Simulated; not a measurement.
## Stability of a relaxed cell of LiGdN$_{2}$

Atoms and cell were relaxed at zero pressure (9.6 % in volume from the start). The relaxed cell:

```xyz
8
Lattice="0.0000 4.5085 0.0000 4.5088 0.0000 0.0000 2.2544 2.2543 -5.5555" Properties=species:S:1:pos:R:3 pbc="T T T"
N     2.2531    2.2586   -3.2028
N     2.2530    4.5129   -0.4246
N     2.2529    4.5129   -5.1267
N     4.5074    4.5129   -2.3494
Gd   -0.0014    0.0044    0.0018
Gd    2.2530    4.5129   -2.7757
Li    2.2531    2.2586    0.0025
Li    4.5075    2.2586   -2.7764
```

Space group I4_1/amd (No. 141); conventional cell a = 4.509 Å, b = 4.509 Å, c = 11.111 Å, α = 90.00°, β = 90.00°, γ = 90.00°.

Computed with plane-wave PAW DFT: r2SCAN, 500 eV cutoff, 5×5×5 Γ-centred mesh, fermi-dirac occupations of width 0.024 eV. Spin: collinear; no U, no spin-orbit coupling. Moments: N1 down, N2 down, N3 down, N4 down, Gd5 up, Gd6 up.

Question: Where does it lie against the elements?

Answer: -0.499 eV an atom at 0 K against the elements' lowest computed crystals and the free molecules of gases, with no empirical correction.

Question: Is it stable against splitting into other phases?

Answer: Among the phases that we computed and relaxed alike, the lowest mixture with other formulas is 17 % N2 + 50 % GdN + 33 % Li₃N (shares of atoms). The cell lies 538 meV an atom above it, so it would gain by splitting into them.

The start was: a known structure type with other elements put in, at an estimated volume. An invented cell need not be a known compound.

Caveats: differences under 20 meV an atom lie within the error of meshes and cutoff; the k mesh is coarse if the cell is a metal.

Cost: the run behind this (8 atoms in its input) needed 43 min on 2 threads of Arm Neoverse N1, with a peak memory of 1 GiB. The command was `dft run input.yaml --threads 2 --pin off --max-ram 4096MiB --backend cpu --events-out ev --progress --plain --runs-dir out`. The host was shared, so the time is rough. The program was a development build.
